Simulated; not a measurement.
This is a relaxation of cell and atoms with the program on AlGaAs2 as one 4-atom ordering (P-4m2) on the zincblende lattice; the level of theory is r2SCAN. It starts from the PBE minimum.

```yaml
crystal:
  lattice:
    - [4.0617748743, 0.0, 0.0]
    - [0.0, 4.0617748743, 0.0]
    - [0.0, 0.0, 5.7223109616]
  atoms:
    - { symbol: Al, position: [0.0, 0.0, 0.0] }
    - { symbol: As, position: [0.0, 0.5, 0.2483757771] }
    - { symbol: Ga, position: [0.5, 0.5, 0.5] }
    - { symbol: As, position: [0.5, 0.0, 0.7516242229] }
kpoints:
  mp_grid: { grid: [6, 6, 4] }
hamiltonian:
  xc: r2scan
scf:
  occupations: { method: fermi_dirac, width: 0.02 }
relax:
  f_tol: 0.005
  cell: {}
```

Some lines of the output have been replaced by numbered gaps.
```
Functional definition: r2SCAN
Crystal: 4 atoms, lattice volume = 94.407 Å³
Basis set: ecut = 500 eV, 2429 PW (Γ)
Bands: 28, of which v1, the nominal top of the filled ones, is band 23 counted from 1 (22 counted from 0)
Symmetry: 8 space group operations
Space group: P-4m2 (ITA 115)
k-points: 30 of 144 (time reversal used)
preconditioner: auto → Resta (q_TF=auto, 2.420 Å⁻¹)  ε∞=3.2  [insulator: Δε(μ)=1.287 eV  σ=0.020 eV  ℏωp=19.5 eV]
relax step 1: F+E_penalty+E_count = -14061.95225516 eV  max|allowed force component| = 5.721e-2 eV/Å  Δτ_max = 0.0000 Å  P = -2.300 GPa  Ω = 94.407 Å³
--- Relaxed structure (3 steps of the walk, 3 accepted, 1 SCFs on fresh bases) ---
[1]
```

Q: Fill in the blanks. They hold the relaxed structure.

A:
```
[1]
  F+E_penalty+E_count = -14061.97554024 eV   max|allowed force component| = 4.327e-3 eV/Å
  cell:  # Å, volume = 91.3009 Å³
    - [4.015512, 0.000000, 0.000000]
    - [0.000000, 4.015512, 0.000000]
    - [0.000000, 0.000000, 5.662303]
  atoms:
    - { symbol: Al, position: [0.000000, 0.000000, 0.000000] }
    - { symbol: As, position: [0.000000, 0.500000, 0.249271] }
    - { symbol: Ga, position: [0.500000, 0.500000, 0.500000] }
    - { symbol: As, position: [0.500000, 0.000000, 0.750729] }
```
The trailing digits, and the zero of the energies, depend on the potentials and thresholds.

The walk took 3 steps and changed the volume by -3.3 %. The last SCF, on a fresh basis, lies 5.8 meV an atom below the first. Final cell: it is tetragonal, P-4m2 (No. 115); conventional cell a = 4.016 Å, c = 5.662 Å, 22.83 Å³ an atom. Around Al lie 4 As at 2.45 Å; around As lie 2 Al at 2.45 Å and 2 Ga at 2.46 Å; around Ga lie 4 As at 2.46 Å.

Spin-unpolarised throughout. Whether this structure exists isn't addressed.

The runs are scalar-relativistic, without spin-orbit coupling.

Wall time of the runs with 4 atoms in the input: PBE band structure, 7.9 s; PBE relaxation, 20 s; r2SCAN relaxation, 26 s. They ran on 2 threads (processor not recorded). This isn't a like-for-like benchmark. The program was a development build.
